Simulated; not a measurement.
Computed with DFT PBE, scalar-relativistic, plane waves, PAW. All cells share a 420 eV cutoff and Γ-centred k meshes spaced about 0.3 Å⁻¹ or finer (0.25 for metals, 2π included). No spin polarisation.

These are static total energies at zero pressure.

Two relaxed structures of ZrNb2B4:

1.

```xyz
7
Lattice="1.5690 0.9058 9.2504 -1.5690 0.9058 9.2504 0.0000 -1.8117 9.2504" Properties=species:S:1:pos:R:3 pbc="T T T"
Zr    0.0000    0.0000    3.3757
Nb    0.0000    0.0000   27.7201
Nb    0.0000    0.0000   24.4983
B     0.0000    0.0000   10.9055
B     0.0000    0.0000   20.1394
B     0.0000    0.0000    7.5675
B     0.0000    0.0000   16.7978
```

2.

```xyz
7
Lattice="1.5614 0.9015 9.3042 -1.5614 0.9015 9.3042 0.0000 -1.8029 9.3042" Properties=species:S:1:pos:R:3 pbc="T T T"
Zr    0.0000    0.0000    0.0000
Nb    0.0000    0.0000   24.5073
Nb    0.0000    0.0000    3.4052
B     0.0000    0.0000    7.5193
B     0.0000    0.0000   16.7928
B     0.0000    0.0000   20.3932
B     0.0000    0.0000   11.1196
```

Question: Which placement of the atoms is lower in energy, and by how much?

Answer: Cell 2 is lower, by 58 meV/atom. The two share one framework of sites and differ in which element sits where. Cell 1 has space group R3m (No. 160), 11.3 Å³/atom and no gap on its mesh; cell 2 has space group R-3m (No. 166), 11.2 Å³/atom and no gap. Counting B atoms around Nb and Zr (those within 1.25 times the shortest such distance or 1.15 times the sum of covalent radii, 1.27 where that leaves under three; a slash parts the counts of unlike sites), cell 1 has Zr 6, Nb 6/12 and cell 2 has Zr 12, Nb 6. Cell 1 and cell 2 both hold B–B nets. Both come from trial cells of a structure search, whose lowest cell (Immm, 11.0 Å³/atom) lies 91 meV/atom below the lower of the two.

Trial moments fell under 0.15 μB along the way in R3m and R-3m; another start might hold them. Cells relaxed within their symmetry can be saddle points.

Wall-clock times with 7 atoms in the input, where recorded: PBE single point (2 runs), 18 to 23 s each; PBE cell relaxation (3 runs), 1.8 to 5.4 min each. They ran on one thread of Intel Xeon Platinum 8488C (Sapphire Rapids). Launch command: `dft run input.yaml --threads 1 --pin off --max-ram 2560MiB --backend cpu --events-out ev --progress --plain --runs-dir out`. This isn't a like-for-like benchmark. The hosts were shared, and the program was a development build.
